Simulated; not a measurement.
The cell is Al4As3N, ordered on the zincblende lattice (P-4m2) with 8 atoms a cell; cell and atoms were relaxed with r2SCAN. Space group P-4m2 (No. 115), tetragonal; a = 3.802 Å, c = 10.454 Å in the conventional setting, 18.89 Å³ an atom. N has 4 Al at 2.06 Å; Al has 2 N at 2.06 Å and 2 As at 2.41 Å; As has 4 Al at 2.40–2.41 Å; Al has 4 As at 2.40–2.41 Å; As has 4 Al at 2.41 Å.

```cif
data_structure
_symmetry_space_group_name_H-M 'P-4m2'
_symmetry_Int_Tables_number 115
_cell_length_a 3.8017
_cell_length_b 3.8017
_cell_length_c 10.4544
_cell_angle_alpha 90.000
_cell_angle_beta 90.000
_cell_angle_gamma 90.000
_cell_volume 151.09
loop_
_atom_site_label
_atom_site_type_symbol
_atom_site_symmetry_multiplicity
_atom_site_Wyckoff_symbol
_atom_site_fract_x
_atom_site_fract_y
_atom_site_fract_z
_atom_site_occupancy
N1 N 1 a 0.00000 0.00000 0.00000 1
Al1 Al 2 g 0.00000 0.50000 0.92440 1
As1 As 2 f 0.50000 0.50000 0.78290 1
Al2 Al 2 g 0.50000 0.00000 0.64231 1
As2 As 1 d 0.00000 0.00000 0.50000 1
```

3 runs of a plane-wave code on this cell differ in the functional (and in the settings that go with it). Levels are in eV from each run's valence top; v1 is the last filled band, c1 the first empty one.

Run A, mean stress +2.3 GPa (compression positive):
```tsv
point	v4	v3	v2	v1	c1	c2
Γ	-1.00	-0.44	0.00	0.00	0.68	2.23
X	-0.98	-0.67	-0.49	-0.41	1.16	3.00
M	-2.38	-2.36	-2.36	-2.29	0.92	1.73
```

Run B, mean stress 0.0 GPa (compression positive):
```tsv
point	v4	v3	v2	v1	c1	c2
Γ	-1.12	-0.51	0.00	0.00	2.06	3.68
X	-1.20	-0.74	-0.53	-0.47	2.59	4.56
M	-2.77	-2.62	-2.62	-2.46	2.25	3.10
```

Run C, mean stress 0.0 GPa (compression positive):
```tsv
point	v4	v3	v2	v1	c1	c2
Γ	-1.04	-0.48	0.00	0.00	1.10	2.68
X	-1.03	-0.68	-0.50	-0.44	1.63	3.54
M	-2.47	-2.45	-2.45	-2.39	1.30	2.11
```

Task: Match the runs to PBE, r2SCAN, PBE0.

Result: A is PBE, B is PBE0, C is r2SCAN. In order of the gap: PBE 0.68, r2SCAN 1.10, PBE0 2.06 eV.

(Calculated; spin-unpolarised; the phase may be known or hypothetical.)

Spin-orbit coupling is left out.

The program warns that its thresholds are loose for a hybrid's stress.

The meshes of the hybrids are coarse, so their gaps aren't converged to the digits shown.

Wall-clock times with 8 atoms in the input: PBE band structure, 14 s on 2 threads; r2SCAN single point, 14 s on 2 threads; PBE relaxation, 35 s on 2 threads; PBE0 single point, 36 s on one NVIDIA H100 GPU, with 2 threads; r2SCAN relaxation, 38 s on 2 threads. They ran on 2 threads of AMD EPYC 7R13 (Zen 3), plus one NVIDIA H100 GPU for one of the runs. Launch command of the longest: `dft run input.yaml --threads 2 --pin off --max-ram 29491MiB --backend cpu --events-out ev --progress --plain --runs-dir out`. This isn't a like-for-like benchmark. The hosts were shared with other jobs. The program was a development build.
